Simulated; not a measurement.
# PaCl4 (element-swapped structure): how the settings move a single-point run

How sensitive is a single-point run of PaCl4 (element-swapped structure) to its settings? A reference run comes first, then four runs with altered input.

Method: reference: DFT PBE, plane waves, PAW, scalar-relativistic, no spin polarisation.

### Step 1. Starting point

Symmetry: Cmmm, No. 65, orthorhombic system. The conventional cell has a = 8.096 Å, b = 8.501 Å, c = 3.635 Å, α = 90.00°, β = 90.00°, γ = 90.00°. Cl (site symmetry m2m) is surrounded by 2 Pa at 2.43 Å. Around Pa (site symmetry mmm) lie 6 Cl at 2.31 to 2.43 Å. Cl (site symmetry 2mm) has 1 Pa at 2.31 Å as nearest neighbours.

As a file:

```xyz
5
Lattice="4.0479 4.2506 0.0000 4.0479 -4.2506 0.0000 0.0000 0.0000 -3.6349" Properties=species:S:1:pos:R:3 pbc="T T T"
Cl    4.0479   -2.6405   -1.8175
Cl    4.0479    2.6405   -1.8175
Pa    0.0000    0.0000    0.0000
Cl    2.3089    0.0000    0.0000
Cl    5.7869    0.0000    0.0000
```

### Step 2. Reference

The input, input.yaml:

```yaml
crystal:
  lattice:
    - [4.047942, 4.25062, 0.0]
    - [4.047942, -4.25062, 0.0]
    - [0.0, 0.0, -3.634928]
  atoms:
    - { symbol: Cl, position: [0.1894, 0.8106, 0.5] }
    - { symbol: Cl, position: [0.8106, 0.1894, 0.5] }
    - { symbol: Pa, position: [0.0, 0.0, 0.0] }
    - { symbol: Cl, position: [0.2852, 0.2852, 0.0] }
    - { symbol: Cl, position: [0.7148, 0.7148, 0.0] }
  symmetry: { tolerance: 0.0003 }
kpoints:
  mp_grid: { grid: [3, 3, 5], shift: [0, 0, 0] }
magnetization:
  spin_polarized: false
scf:
  occupations: { method: fermi_dirac }
hamiltonian:
  pseudopotentials: { kind: paw }
  xc: pbe
basis:
  ecutwfc: 420
output:
  forces: true
  stress: true
  eigenvalues: true
```

Started as:

```sh
$ dft run input.yaml --threads 1 --pin off --max-ram 2560MiB --backend cpu --events-out ev --progress --plain --runs-dir out
```

Standard output, cut to the lines that bear on the results:

```text
Warning: RAYON_NUM_THREADS=1 ignored (pool sized by the plan → 1); use --threads N
band count auto-derived: 30 (N_el = 41.0; filled up to band 21; 26 by the electrons, moments and atoms)
[...]
Pseudopotentials: kind: paw
Pseudopotential: Cl, paw, valence charge 7, recommended cutoff 420 eV (normal), Cl.paw
Pseudopotential: Pa, paw, valence charge 13, recommended cutoff 420 eV (normal), Pa.paw
Functional definition: PBE
[...]
Crystal: 5 atoms, lattice volume = 125.087 Å³
Basis set: ecut = 420 eV, 2463 PW (Γ), exchange–correlation on 80×80×50 points (8 copies of the dense FFT grid, shifted against one another)
Bands: 30, of which v1, the nominal top of the filled ones, is band 21 counted from 1 (20 counted from 0)
Symmetry: 8 space group operations
Space group: Cmmm (ITA 65), of the structure as read, at distance tolerance 1.5e-3 Å
k-points: 12 of 45
[...]
SCF iter   1: F=—  HF=-17971.928610 eV  |F-HF|=—  |Δ(HF+E_count)|=         —  Δρ=1.01e-2  dr2=5.78e-2  ethr=1.77e-3  ⟨swp⟩=6.4  Hψ=1751  notcnv=0
[...]
SCF iter   9: F=-17971.922254 eV  HF=-17971.922254 eV  |F-HF|=3.90e-8  |Δ(HF+E_count)|=   7.21e-7  Δρ=7.22e-6  dr2=3.50e-8  ethr=2.44e-10  ⟨swp⟩=6.2  Hψ=1557  notcnv=0
[...]
SCF converged after 9 iterations
Free energy (F): -17971.922254 eV
[...]
E sigma→0 (E₀):  -17971.839621 eV
Entropy (-TS):   -0.165266 eV (-33.053 meV/atom)
Fermi energy:    8.407858 eV
[...]
--- Forces (eV/Å), atoms counted from 1 ---
  atom   1  Cl     0.00000000     4.77893552     0.00000000
  atom   2  Cl     0.00000000    -4.77893552     0.00000000
  atom   3  Pa    -0.00000000     0.00000000     0.00000000
  atom   4  Cl     4.68331711     0.00000000     0.00000000
  atom   5  Cl    -4.68331711     0.00000000     0.00000000
[...]
--- Stress (GPa, compression-positive) ---
       30.146090       0.000000       0.000000
        0.000000      21.557051       0.000000
        0.000000       0.000000      27.841933
  P = ⅓ Tr σ = 26.5150 GPa (265.150 kbar)
--- Band table (eV; the first three rows and the last of 12) ---
[...]
```

It took 2.9 s on 1 thread of Arm Neoverse V2, shared host; peak memory 0.36 GiB.

### Step 3. Changing settings: symmetry.detect false, tolerance left out

Changes to input.yaml since step 2:

```diff
@@ -11,3 +11,3 @@
     - { symbol: Cl, position: [0.7148, 0.7148, 0.0] }
-  symmetry: { tolerance: 0.0003 }
+  symmetry: { detect: false }
 kpoints:
@@ -27 +27,5 @@
   eigenvalues: true
+  write_density: true
+  write_potential: true
+  elf: true
+  volumetric_format: npy
```

Started as:

```sh
$ dft run input.yaml --threads 1 --pin off --max-ram 2560MiB --backend cpu --events-out ev --progress --plain --runs-dir out
```

Standard output, cut to the lines that bear on the results:

```text
Warning: RAYON_NUM_THREADS=1 ignored (pool sized by the plan → 1); use --threads N
band count auto-derived: 30 (N_el = 41.0; filled up to band 21; 26 by the electrons, moments and atoms)
[...]
Pseudopotentials: kind: paw
Pseudopotential: Cl, paw, valence charge 7, recommended cutoff 420 eV (normal), Cl.paw
Pseudopotential: Pa, paw, valence charge 13, recommended cutoff 420 eV (normal), Pa.paw
Functional definition: PBE
[...]
Crystal: 5 atoms, lattice volume = 125.087 Å³
Basis set: ecut = 420 eV, 2463 PW (Γ), exchange–correlation on 80×80×50 points (8 copies of the dense FFT grid, shifted against one another)
Bands: 30, of which v1, the nominal top of the filled ones, is band 21 counted from 1 (20 counted from 0)
Symmetry: 1 space group operations
k-points: 23 of 45 (time reversal used)
[...]
SCF iter   1: F=—  HF=-17971.928592 eV  |F-HF|=—  |Δ(HF+E_count)|=         —  Δρ=1.01e-2  dr2=5.78e-2  ethr=1.77e-3  ⟨swp⟩=6.5  Hψ=3385  notcnv=0
[...]
SCF iter   9: F=-17971.922254 eV  HF=-17971.922254 eV  |F-HF|=3.89e-8  |Δ(HF+E_count)|=   7.21e-7  Δρ=7.23e-6  dr2=3.50e-8  ethr=2.44e-10  ⟨swp⟩=10.2  Hψ=5383  notcnv=0
[...]
SCF converged after 9 iterations
Free energy (F): -17971.922254 eV
[...]
E sigma→0 (E₀):  -17971.839621 eV
Entropy (-TS):   -0.165266 eV (-33.053 meV/atom)
Fermi energy:    8.407859 eV
[...]
--- Forces (eV/Å), atoms counted from 1 ---
  atom   1  Cl     0.00000002     4.77893631    -0.00000021
  atom   2  Cl    -0.00000015    -4.77893612    -0.00000008
  atom   3  Pa    -0.00000455    -0.00000004     0.00000053
  atom   4  Cl     4.68331905     0.00000019    -0.00000007
  atom   5  Cl    -4.68331619    -0.00000017     0.00000009
[...]
--- Stress (GPa, compression-positive) ---
       30.146091      -0.000001       0.000000
       -0.000001      21.557049      -0.000001
        0.000000      -0.000000      27.841932
  P = ⅓ Tr σ = 26.5150 GPa (265.150 kbar)
--- Band table (eV; the first three rows and the last of 23) ---
[...]
```

It took 11 s on 1 thread of Arm Neoverse V2, shared host; peak memory 0.36 GiB.

Energy and cycle count are those of the reference, so the change (use of symmetry) left the result and the number of cycles as they were.

### Step 4. Variant: xc revpbe, accuracy low

Changes to input.yaml since step 2:

```diff
@@ -20,3 +20,3 @@
   pseudopotentials: { kind: paw }
-  xc: pbe
+  xc: revpbe
 basis:
@@ -27 +27,2 @@
   eigenvalues: true
+accuracy: low
```

Started as:

```sh
$ dft run input.yaml --threads 1 --pin off --max-ram 2560MiB --backend cpu --events-out ev --progress --plain --runs-dir out
```

Standard output:

```text
Warning: RAYON_NUM_THREADS=1 ignored (pool sized by the plan → 1); use --threads N
band count auto-derived: 30 (N_el = 41.0; filled up to band 21; 26 by the electrons, moments and atoms)
Engine: dft, aarch64-unknown-linux-gnu
Pseudopotentials: kind: paw
Pseudopotential: Cl, paw, valence charge 7, recommended cutoff 420 eV (normal), Cl.paw
Pseudopotential: Pa, paw, valence charge 13, recommended cutoff 420 eV (normal), Pa.paw
Functional definition: revPBE
  parameter kappa = 1.245
  parameter beta = 0.06672455060314922
  exchange = pbe_x(kappa = kappa, mu = beta*pi^2/3)
  correlation = pbe_c(beta = beta)
Crystal: 5 atoms, lattice volume = 125.087 Å³
Basis set: ecut = 420 eV, 2463 PW (Γ), exchange–correlation on 80×80×50 points (8 copies of the dense FFT grid, shifted against one another)
Bands: 30, of which v1, the nominal top of the filled ones, is band 21 counted from 1 (20 counted from 0)
Symmetry: 8 space group operations
Space group: Cmmm (ITA 65), of the structure as read, at distance tolerance 1.5e-3 Å
k-points: 12 of 45
Non-local potential: Cl, projectors of the file, l = 0: 2, l = 1: 2, l = 2: 2
Non-local potential: Pa, projectors of the file, l = 0: 3, l = 1: 2, l = 2: 2, l = 3: 3
PAW form: soft (Blöchl's): semilocal exchange-correlation on the pseudo side does not see the compensation charge
PAW frozen core: Cl, regenerated for the run's functional, and the local potential with it (the file was generated under x = pbe(κ = 0.804, μ = 0.2195149727645171), c = pbe(β = 0.06672455060314922))
PAW frozen core: Pa, regenerated for the run's functional, and the local potential with it (the file was generated under x = pbe(κ = 0.804, μ = 0.2195149727645171), c = pbe(β = 0.06672455060314922))
PAW one-centre angular grid: Cl, 110 points (default); XC on 64 Gauss nodes
PAW one-centre angular grid: Pa, 590 points (default); XC on 64 Gauss nodes
Initial density: superposition of atomic densities (neutral atoms: chi_scale 0, normalization atom), corrected by the library's trained network
Initial wavefunctions: pseudopotential atomic-orbital guess
Functional: x = revpbe(κ = 1.245, μ = 0.2195149727645171), c = pbe(β = 0.06672455060314922)
SCF iter   1: F=—  HF=-17995.729738 eV  |F-HF|=—  |Δ(HF+E_count)|=         —  Δρ=1.07e-2  dr2=7.80e-2  ethr=1.77e-3  ⟨swp⟩=6.3  Hψ=1750  notcnv=0
preconditioner: auto → LDOS  [metal: Δε(μ)=0.129 eV  Ē_g=9.739 eV  σ=0.100 eV  W_gap=0.31  n_scr=22 (ndim 8)  ℏωp=19.2 eV  f_vac=0.041  D(μ)=4.68/eV (n_scr^D=38)  β→1.0]
SCF iter   2: F=—  HF=-17995.731627 eV  |F-HF|=—  |Δ(HF+E_count)|=   1.89e-3  Δρ=4.52e-3  dr2=4.68e-2  ethr=1.90e-4  ⟨swp⟩=2.7  Hψ=806  notcnv=0
SCF iter   3: F=—  HF=-17995.729522 eV  |F-HF|=—  |Δ(HF+E_count)|=   2.11e-3  Δρ=3.22e-3  dr2=1.31e-2  ethr=1.14e-4  ⟨swp⟩=2.0  Hψ=544  notcnv=0
SCF iter   4: F=—  HF=-17995.726330 eV  |F-HF|=—  |Δ(HF+E_count)|=   3.19e-3  Δρ=1.44e-3  dr2=3.92e-3  ethr=3.19e-5  ⟨swp⟩=2.0  Hψ=487  notcnv=0
SCF iter   5: F=—  HF=-17995.726081 eV  |F-HF|=—  |Δ(HF+E_count)|=   2.49e-4  Δρ=7.60e-4  dr2=1.14e-3  ethr=9.57e-6  ⟨swp⟩=1.3  Hψ=364  notcnv=0
SCF iter   6: F=—  HF=-17995.725988 eV  |F-HF|=—  |Δ(HF+E_count)|=   9.23e-5  Δρ=2.39e-4  dr2=8.95e-5  ethr=2.79e-6  ⟨swp⟩=2.0  Hψ=462  notcnv=0
SCF iter   7: F=—  HF=-17995.726000 eV  |F-HF|=—  |Δ(HF+E_count)|=   1.17e-5  Δρ=7.78e-5  dr2=7.03e-6  ethr=2.18e-7  ⟨swp⟩=2.4  Hψ=551  notcnv=0
SCF iter   8: F=—  HF=-17995.726004 eV  |F-HF|=—  |Δ(HF+E_count)|=   3.43e-6  Δρ=2.91e-5  dr2=4.86e-7  ethr=1.72e-8  ⟨swp⟩=2.0  Hψ=567  notcnv=0
SCF iter   9: F=-17995.726005 eV  HF=-17995.726005 eV  |F-HF|=4.65e-8  |Δ(HF+E_count)|=   1.11e-6  Δρ=8.17e-6  dr2=5.44e-8  ethr=2.44e-10  ⟨swp⟩=6.6  Hψ=1661  notcnv=0
SCF 1 converged in 9 iterations: F = -17995.726005 eV  dr2 = 5.44e-8
SCF converged after 9 iterations
Free energy (F): -17995.726005 eV
Harris-Foulkes:  -17995.726005 eV  (|F-HF|=4.65e-8)
Internal energy: -17995.563758 eV  (E = F + TS)
E sigma→0 (E₀):  -17995.644881 eV
Entropy (-TS):   -0.162247 eV (-32.449 meV/atom)
Fermi energy:    8.521963 eV
--- Per-component energies (eV) ---
  E_band       = -135.309248
  E_kinetic    = 921.432237
  E_local      = -2070.904851  (includes V_loc(G=0)·N_el)
  E_nonlocal   = 309.400762
  E_hartree    = 736.534926
  E_xc         = -673.102609
  E_vxc        = -677.190892  (∫ρ·V_xc dr)
  E_paw        = -15123.804307  (= ΣΔE_a)
  E_vpaw       = -91.116086  (= ΣTr[D̂ρ^β])
  E_aug_tail   = 0.000355  (compensation charges beyond the density's cutoff)
  E_ewald      = -2094.969203
  E_core_change = -0.151068  (= ΣΔE_core)
  E_smearing   = -0.162247  (= −TS)
  E_closure    = -0.000000  (closes the sum)
  Σ components = -17995.726005   (vs F -17995.726005, Δ=0.00e0)
--- Forces (eV/Å), atoms counted from 1 ---
  atom   1  Cl     0.00000000     4.84476673     0.00000000
  atom   2  Cl     0.00000000    -4.84476673     0.00000000
  atom   3  Pa     0.00000000     0.00000000     0.00000000
  atom   4  Cl     4.74691135     0.00000000     0.00000000
  atom   5  Cl    -4.74691135     0.00000000     0.00000000
  max |Σ_I F_I| component: 0.00e0 eV/Å
--- Stress (GPa, compression-positive) ---
       31.894844       0.000000       0.000000
        0.000000      23.173182       0.000000
        0.000000       0.000000      29.603321
  P = ⅓ Tr σ = 28.2238 GPa (282.238 kbar)
--- Band table (eV; the first three rows and the last of 12) ---
  k-point 0: bands = ["-33.9843", "-13.1638", "-12.9391", "-10.9068", "-9.9583", "-8.9946", "-6.9563", "-6.7199", "0.5731", "0.8825", "0.8949", "1.6694", "2.4637", "2.5414", "3.1145", "3.4351", "3.6580", "3.8858", "4.2652", "4.7490", "8.7043", "8.7121", "8.8416", "9.1759", "9.5430", "10.1013", "10.6689", "10.7672", "11.3122", "11.6242"]
  k-point 1: bands = ["-33.9578", "-13.1169", "-12.5817", "-12.4367", "-8.9792", "-8.3363", "-7.8316", "-6.6675", "1.1337", "1.1519", "1.1532", "1.5922", "1.9448", "2.7019", "3.1407", "3.4123", "3.4560", "3.6710", "3.8950", "4.7592", "8.5470", "8.9178", "9.0419", "9.2484", "9.3903", "9.9230", "9.9237", "11.2533", "11.2694", "11.4284"]
  k-point 2: bands = ["-33.9143", "-13.5881", "-13.0394", "-11.6366", "-9.4700", "-8.8650", "-7.1037", "-6.5800", "0.7478", "1.1880", "1.8241", "1.8838", "1.9960", "2.3992", "2.9968", "3.0354", "3.5709", "3.6584", "4.0304", "4.7779", "8.4528", "9.0918", "9.1814", "9.2521", "9.4236", "9.4846", "9.8386", "10.6336", "10.9803", "11.9628"]
  k-point 11: bands = ["-33.9142", "-13.5802", "-13.0500", "-11.6475", "-9.4936", "-8.8391", "-7.0840", "-6.5840", "0.7951", "0.9207", "1.5961", "1.9300", "2.3813", "2.7813", "3.0766", "3.2086", "3.4552", "3.5446", "3.8937", "4.7741", "8.4577", "9.0423", "9.1200", "9.3768", "9.3859", "9.6616", "9.7881", "10.2071", "10.4885", "12.3636"]
```

Run time: 3 s. Hardware: 1 thread of Arm Neoverse V2, shared host; peak memory 0.36 GiB.

Total energies don't compare across a change of functional; the pressure goes from 26.5 to 28.2 GPa and the largest force goes from 4.78 to 4.84 eV/Å. At this fixed cell a higher pressure means that this functional prefers a larger volume than the reference.

### Step 5. Changing settings: hubbard.sites [{species: Pa, l: f, u_eff: 5.0}], hubbard.double_counting fll, xc_grid 3

Changes to input.yaml since step 2:

```diff
@@ -21,4 +21,6 @@
   xc: pbe
+  hubbard: { sites: [{ species: Pa, l: f, u_eff: 5.0 }], double_counting: fll }
 basis:
   ecutwfc: 420
+  xc_grid: 3
 output:
```

Started as:

```sh
$ dft run input.yaml --threads 1 --pin off --max-ram 2560MiB --backend cpu --events-out ev --progress --plain --runs-dir out
```

Standard output, cut to the lines that bear on the results:

```text
Warning: RAYON_NUM_THREADS=1 ignored (pool sized by the plan → 1); use --threads N
Cl: projections on atomic orbitals take those of the free atom [Ne] 3s2 3p5, of charge +0.00 (hamiltonian.pseudopotentials.projection_atoms); the dataset's partial waves leave at most 2.1e-7 of an orbital's norm unspanned inside its sphere
Pa: projections on atomic orbitals take those of the free atom [Xe 4f14 5d10] 5f2 6s2 6p6 6d1 7s2, of charge +0.00 (hamiltonian.pseudopotentials.projection_atoms); the dataset's partial waves leave at most 6.5e-5 of an orbital's norm unspanned inside its sphere
band count auto-derived: 30, from the close of a first SCF at 26 (N_el = 41.0; filled up to band 21; 26 by the electrons, moments and atoms)
[...]
Pseudopotentials: kind: paw
Pseudopotential: Cl, paw, valence charge 7, recommended cutoff 420 eV (normal), Cl.paw
[...]
  atom   5  Cl    -5.51551695     0.00000000     0.00000000
[...]
--- Band table (eV; the first three rows and the last of 12) ---
[... band rows left out ...]
[...]
SCF iter   2: F=-17968.315852 eV  HF=-17968.315852 eV  |F-HF|=1.14e-9  |Δ(HF+E_count)|=   3.35e-8  Δρ=4.12e-6  dr2=1.18e-8  ethr=6.22e-11  ⟨swp⟩=7.3  Hψ=1645  notcnv=0
[...]
SCF converged after 20 iterations (18 of them on 26 bands)
Free energy (F): -17968.315852 eV
[...]
E sigma→0 (E₀):  -17968.262863 eV
Entropy (-TS):   -0.105979 eV (-21.196 meV/atom)
Fermi energy:    8.172967 eV
[...]
--- Forces (eV/Å), atoms counted from 1 ---
  atom   1  Cl     0.00000000     5.20899420     0.00000000
  atom   2  Cl     0.00000000    -5.20899420     0.00000000
  atom   3  Pa     0.00000000     0.00000000     0.00000000
[...]
--- Stress (GPa, compression-positive) ---
       35.199972       0.000000       0.000000
        0.000000      23.360273       0.000000
        0.000000       0.000000      30.046883
  P = ⅓ Tr σ = 29.5357 GPa (295.357 kbar)
--- Band table (eV; the first three rows and the last of 12) ---
[...]
Occupation matrices written to <dir>
```

Wall time 8.4 s (1 thread of Arm Neoverse V2, shared host); peak memory 0.42 GiB.

Changing the Hubbard U and numerical grids moves the energy by +721.3 meV/atom, and the pressure goes from 26.5 to 29.5 GPa and the largest force goes from 4.78 to 5.52 eV/Å. The U term adds an energy of its own, so the shift says nothing about which run is better. Cost: 20 SCF cycles against 9, 8.4 s against 2.9 s.

### Step 6. A run with other settings

Changes to input.yaml since step 2:

```diff
@@ -18,2 +18,4 @@
   occupations: { method: fermi_dirac }
+  convergence: { dr2_threshold: 1.0e-16 }
+  max_iter: 50
 hamiltonian:
```

Started as:

```sh
$ dft run input.yaml --threads 1 --pin off --max-ram 2560MiB --backend cpu --events-out ev --progress --plain --runs-dir out
```

Standard output, cut to the lines that bear on the results:

```text
Warning: RAYON_NUM_THREADS=1 ignored (pool sized by the plan → 1); use --threads N
band count auto-derived: 30 (N_el = 41.0; filled up to band 21; 26 by the electrons, moments and atoms)
[...]
Pseudopotentials: kind: paw
Pseudopotential: Cl, paw, valence charge 7, recommended cutoff 420 eV (normal), Cl.paw
Pseudopotential: Pa, paw, valence charge 13, recommended cutoff 420 eV (normal), Pa.paw
Functional definition: PBE
[...]
Crystal: 5 atoms, lattice volume = 125.087 Å³
Basis set: ecut = 420 eV, 2463 PW (Γ), exchange–correlation on 80×80×50 points (8 copies of the dense FFT grid, shifted against one another)
Bands: 30, of which v1, the nominal top of the filled ones, is band 21 counted from 1 (20 counted from 0)
Symmetry: 8 space group operations
Space group: Cmmm (ITA 65), of the structure as read, at distance tolerance 1.5e-3 Å
k-points: 12 of 45
[...]
SCF iter   1: F=—  HF=-17971.928610 eV  |F-HF|=—  |Δ(HF+E_count)|=         —  Δρ=1.01e-2  dr2=5.78e-2  ethr=1.77e-3  ⟨swp⟩=6.4  Hψ=1751  notcnv=0
[...]
SCF iter  17: F=-17971.922254 eV  HF=-17971.922254 eV  |F-HF|=0.00e0  |Δ(HF+E_count)|=  3.64e-12  Δρ=2.43e-10  dr2=6.38e-17  ethr=1.00e-12  ⟨swp⟩=1.0  Hψ=1011  notcnv=0
[...]
SCF converged after 17 iterations
Free energy (F): -17971.922254 eV
[...]
E sigma→0 (E₀):  -17971.839625 eV
Entropy (-TS):   -0.165259 eV (-33.052 meV/atom)
Fermi energy:    8.407857 eV
[...]
--- Forces (eV/Å), atoms counted from 1 ---
  atom   1  Cl     0.00000000     4.77896202     0.00000000
  atom   2  Cl     0.00000000    -4.77896202     0.00000000
  atom   3  Pa    -0.00000000     0.00000000     0.00000000
  atom   4  Cl     4.68335184     0.00000000     0.00000000
  atom   5  Cl    -4.68335184     0.00000000     0.00000000
[...]
--- Stress (GPa, compression-positive) ---
       30.146350       0.000000       0.000000
        0.000000      21.557234       0.000000
        0.000000       0.000000      27.841551
  P = ⅓ Tr σ = 26.5150 GPa (265.150 kbar)
--- Band table (eV; the first three rows and the last of 12) ---
[...]
```

Wall time 4.4 s (1 thread of Arm Neoverse V2, shared host); peak memory 0.35 GiB.

### Step 7. A look at that input

The program finished normally. Convergence says nothing about whether the input makes sense.

The suspect setting: scf.convergence.dr2_threshold is 1.0e-16. The risk: threshold needlessly tight. Here it did no harm, as the sound run's energy shows (within 1 meV an atom).

The way back: delete scf.convergence.dr2_threshold (the default then holds).

With the changed convergence setting the energy agrees within 0.5 meV/atom. Cost: 17 SCF cycles against 9, 4.4 s against 2.9 s.

### Step 8. All runs together

```
                                                                                       run     ending                                          energy change  pressure (GPa)  gap (eV)  force (eV/Å)  cycles   time
                                                                                 reference  converged                                                      0            26.5      0.00          4.78       9  2.9 s
                                              1: symmetry.detect false, tolerance left out  converged                                           0.0 meV/atom            26.5      0.00          4.78       9   11 s
                                                                2: xc revpbe, accuracy low  converged                                         not comparable            28.2      0.00          4.84       9    3 s
3: hubbard.sites [{species: Pa, l: f, u_eff: 5.0}], hubbard.double_counting fll, xc_grid 3  converged  +721.3 meV/atom (U changed: no physical gain or loss)            29.5      0.00          5.52      20  8.4 s
                                                                  4: dr2_threshold 1.0e-16  converged                                           0.0 meV/atom            26.5      0.00          4.78      17  4.4 s
```

Times don't compare one to one where runs were asked for different outputs or read a saved state (see the inputs); cycles may leave out searches for a lower state.

Residual by cycle in the longest SCF loop of each run; runs are numbered as in the table. The quantity is the density residual dr2, in eV.

```
cycle  reference    run 1    run 2   run 3    run 4
    1     0.0578   0.0578    0.078    48.1   0.0578
    3    0.00847  0.00847   0.0131    1.43  0.00847
    4    0.00281   0.0028  0.00392   0.491  0.00281
    6     8.4e-5   8.4e-5   8.9e-5  0.0376   8.4e-5
    7     5.7e-6   5.7e-6   7.0e-6  0.0105   5.7e-6
    9     3.5e-8   3.5e-8   5.4e-8  3.3e-4   3.5e-8
   10          -        -        -  9.6e-5   2.9e-9
   12          -        -        -  4.2e-5  5.6e-11
   13          -        -        -  2.0e-5  1.4e-12
   15          -        -        -  2.1e-6  1.7e-14
   16          -        -        -  6.9e-7  1.6e-15
   18          -        -        -  1.9e-8        -
```

What this shows: Of the converged runs whose energies compare with the reference's, none moves it noticeably. A changed U is a change of model: its shifts are not errors of convergence. The structure is not at rest: the sound run finds 27 GPa, so these are no properties of the relaxed crystal. 

The reference has limits of its own: it is run without spin, though an odd electron count or open d shells could carry moments; its mesh is coarse for a cell with so small a gap or none; the structure is made up and not relaxed.
